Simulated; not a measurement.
Run on Ta2C: DFT, PBE, norm-conserving pseudopotentials, the program's default files, scalar-relativistic.

The cell comes from a relaxation on PAW files under the same functional, begun from a database entry that needn't be the ground state.

Command: `dft run input.yaml --threads 1 --pin off --max-ram 3072MiB --backend cpu --events-out ev --progress --plain --runs-dir out` It took 33 s on 1 thread of Arm Neoverse V1 (shared host), peak memory 0.61 GiB.

```yaml
crystal:
  lattice:
    - [3.1223020274, 0.0, 0.0]
    - [-1.5611510137, 2.703992874, 0.0]
    - [0.0, 0.0, 4.9607515842]
  atoms:
    - { symbol: Ta, position: [0.3333333333, 0.6666666667, 0.2527074124] }
    - { symbol: Ta, position: [0.6666666667, 0.3333333333, 0.7472925876] }
    - { symbol: C, position: [0.0, 0.0, 0.0] }
kpoints:
  mp_grid: { grid: [13, 13, 7] }
scf:
  occupations: { method: fermi_dirac, width: 0.05 }
hamiltonian:
  xc: pbe
  pseudopotentials: { kind: nc }
output:
  forces: true
  stress: true
  eigenvalues: true
```

Output:

```
Engine: dft
Pseudopotentials: kind: nc
Pseudopotential: Ta, nc, valence charge 27, recommended cutoff 1000 eV (normal), Ta.nc.paw
Pseudopotential: C, nc, valence charge 4, recommended cutoff 1115.666836 eV (normal), C.nc.paw
Functional definition: PBE
  parameter kappa = 0.804
  parameter beta = 0.06672455060314922
  exchange = pbe_x(kappa = kappa, mu = beta*pi^2/3)
  correlation = pbe_c(beta = beta)
Crystal: 3 atoms, lattice volume = 41.882 Å³
Basis set: ecut = 1115.666836 eV, 3561 PW (Γ), exchange–correlation on 72×72×120 points (8 copies of the dense FFT grid, shifted against one another)
Bands: 35, of which v1, the nominal top of the filled ones, is band 29 counted from 1 (28 counted from 0)
Symmetry: 12 space group operations
Space group: P-3m1 (ITA 164), of the structure as read, at distance tolerance 3.5e-5 Å
k-points: 126 of 1183
Non-local potential: Ta, projectors of the file, l = 0: 2, l = 1: 2, l = 2: 2, l = 3: 2
Non-local potential: C, projectors of the file, l = 0: 2, l = 1: 2
Initial density: superposition of atomic densities (chi_scale 0.1, normalization cell, long waves kept (reshape's long-wave potential 0.03 eV rms))
Initial wavefunctions: pseudopotential atomic-orbital guess
Functional: x = pbe(κ = 0.804, μ = 0.2195149727645171), c = pbe(β = 0.06672455060314922)
SCF iter   1: F=—  HF=-16300.628122 eV  |F-HF|=—  |Δ(HF+E_count)|=         —  Δρ=7.50e-2  dr2=3.07e0  ethr=3.10e-3  ⟨swp⟩=5.8  Hψ=16617  notcnv=0  defer=1
preconditioner: auto → Kerker (q_TF=auto, 2.880 Å⁻¹)  [metal: Δε(μ)=0.055 eV  Ē_g=21.917 eV  σ=0.050 eV  W_gap=0.26  n_scr=22 (ndim 8)  ℏωp=42.2 eV  f_vac=0.000  D(μ)=0.52/eV (n_scr^D=2)]
SCF iter   2: F=—  HF=-16299.941382 eV  |F-HF|=—  |Δ(HF+E_count)|=   6.87e-1  Δρ=3.40e-2  dr2=5.67e-1  ethr=3.10e-3  ⟨swp⟩=2.5  Hψ=6895  notcnv=0  defer=112
SCF iter   3: F=—  HF=-16299.808353 eV  |F-HF|=—  |Δ(HF+E_count)|=   1.33e-1  Δρ=1.20e-2  dr2=7.48e-2  ethr=9.77e-4  ⟨swp⟩=2.3  Hψ=5868  notcnv=0  defer=112
SCF iter   4: F=—  HF=-16299.795185 eV  |F-HF|=—  |Δ(HF+E_count)|=   1.32e-2  Δρ=4.94e-3  dr2=5.80e-3  ethr=1.29e-4  ⟨swp⟩=2.8  Hψ=8052  notcnv=0  defer=115
SCF iter   5: F=—  HF=-16299.793461 eV  |F-HF|=—  |Δ(HF+E_count)|=   1.72e-3  Δρ=1.15e-3  dr2=1.30e-3  ethr=9.99e-6  ⟨swp⟩=2.2  Hψ=8021  notcnv=0  defer=114
SCF iter   6: F=—  HF=-16299.793179 eV  |F-HF|=—  |Δ(HF+E_count)|=   2.81e-4  Δρ=3.64e-4  dr2=8.19e-5  ethr=2.24e-6  ⟨swp⟩=2.0  Hψ=5041  notcnv=0  defer=114
SCF iter   7: F=—  HF=-16299.793469 eV  |F-HF|=—  |Δ(HF+E_count)|=   2.90e-4  Δρ=5.20e-5  dr2=1.12e-6  ethr=1.41e-7  ⟨swp⟩=2.1  Hψ=5714  notcnv=0  defer=114
SCF iter   8: F=—  HF=-16299.793469 eV  |F-HF|=—  |Δ(HF+E_count)|=   6.27e-8  Δρ=1.73e-5  dr2=1.10e-7  ethr=1.72e-10  ⟨swp⟩=11.3  Hψ=23024  notcnv=0
SCF iter   9: F=-16299.793469 eV  HF=-16299.793469 eV  |F-HF|=1.84e-9  |Δ(HF+E_count)|=   3.19e-8  Δρ=3.34e-6  dr2=4.76e-9  ethr=1.72e-10  ⟨swp⟩=4.6  Hψ=15720  notcnv=0
SCF 1 converged in 9 iterations: F = -16299.793469 eV  dr2 = 4.76e-9
SCF converged after 9 iterations
Free energy (F): -16299.793469 eV
Harris-Foulkes:  -16299.793469 eV  (|F-HF|=1.84e-9)
Internal energy: -16299.788025 eV  (E = F + TS)
E sigma→0 (E₀):  -16299.790747 eV
Entropy (-TS):   -0.005445 eV (-1.815 meV/atom)
Fermi energy:    25.238202 eV
--- Per-component energies (eV) ---
  E_band       = 165.788730
  E_kinetic    = 7221.048511
  E_local      = -9750.457223  (includes V_loc(G=0)·N_el)
  E_nonlocal   = -3312.446459
  E_hartree    = 3762.647661
  E_xc         = -2738.478461
  E_vxc        = -1517.652269  (∫ρ·V_xc dr)
  E_ewald      = -11482.102053
  E_smearing   = -0.005445  (= −TS)
  E_closure    = -0.000000  (closes the sum)
  Σ components = -16299.793469   (vs F -16299.793469, Δ=0.00e0)
--- Forces (eV/Å), atoms counted from 1 ---
  atom   1  Ta     0.00000000    -0.00000000     0.01207666
  atom   2  Ta     0.00000000     0.00000000    -0.01207666
  atom   3  C     -0.00000000     0.00000000     0.00000000
  max |Σ_I F_I| component: 3.47e-18 eV/Å
--- Stress (GPa, compression-positive) ---
        0.183339      -0.000000      -0.000000
       -0.000000       0.183339       0.000000
        0.000000       0.000000       0.163719
  P = ⅓ Tr σ = 0.1768 GPa (1.768 kbar)
--- Band table (eV; the first three rows and the last of 126) ---
  k-point 0: bands = ["-42.6513", "-42.5875", "-9.5914", "-8.9453", "-8.9453", "-8.8373", "-8.8373", "-8.7546", "5.4980", "5.5003", "5.5390", "5.5390", "5.5488", "5.5488", "5.5526", "5.5547", "5.5552", "5.5669", "5.5669", "5.5776", "5.5850", "5.5850", "12.2883", "18.4705", "21.6776", "21.6776", "22.1481", "25.2371", "25.7310", "25.7310", "26.3271", "26.3271", "27.5411", "27.5411", "28.0253"]
  k-point 1: bands = ["-42.6481", "-42.5907", "-9.5526", "-8.9400", "-8.9400", "-8.8426", "-8.8426", "-8.7986", "5.4970", "5.5010", "5.5376", "5.5376", "5.5476", "5.5476", "5.5527", "5.5546", "5.5560", "5.5686", "5.5686", "5.5769", "5.5860", "5.5860", "12.3692", "18.3170", "21.6270", "21.6270", "22.2912", "25.0057", "25.5455", "25.5455", "26.5293", "26.5293", "27.8515", "27.8515", "28.3313"]
  k-point 2: bands = ["-42.6393", "-42.5996", "-9.4430", "-8.9254", "-8.9254", "-8.9199", "-8.8574", "-8.8574", "5.4956", "5.5018", "5.5358", "5.5358", "5.5437", "5.5437", "5.5530", "5.5543", "5.5581", "5.5731", "5.5731", "5.5752", "5.5876", "5.5876", "12.5634", "17.9703", "21.5228", "21.5228", "22.6798", "24.4942", "25.2033", "25.2033", "27.1591", "27.1591", "28.3858", "28.3858", "28.9406"]
  k-point 125: bands = ["-42.5827", "-42.5813", "-9.4375", "-9.4290", "-9.3058", "-9.2439", "-8.9192", "-8.9052", "5.5161", "5.5164", "5.5284", "5.5296", "5.5410", "5.5491", "5.5516", "5.5541", "5.5583", "5.5663", "5.5669", "5.5696", "5.5884", "5.5899", "14.1999", "19.4498", "19.7261", "21.1061", "23.6611", "23.9758", "24.0566", "26.4552", "27.2695", "28.1626", "29.8309", "30.3206", "32.0942"]
```

Spin–orbit coupling is left out, which matters for the heavy atoms. The norm-conserving files are those that the library serves for this functional.
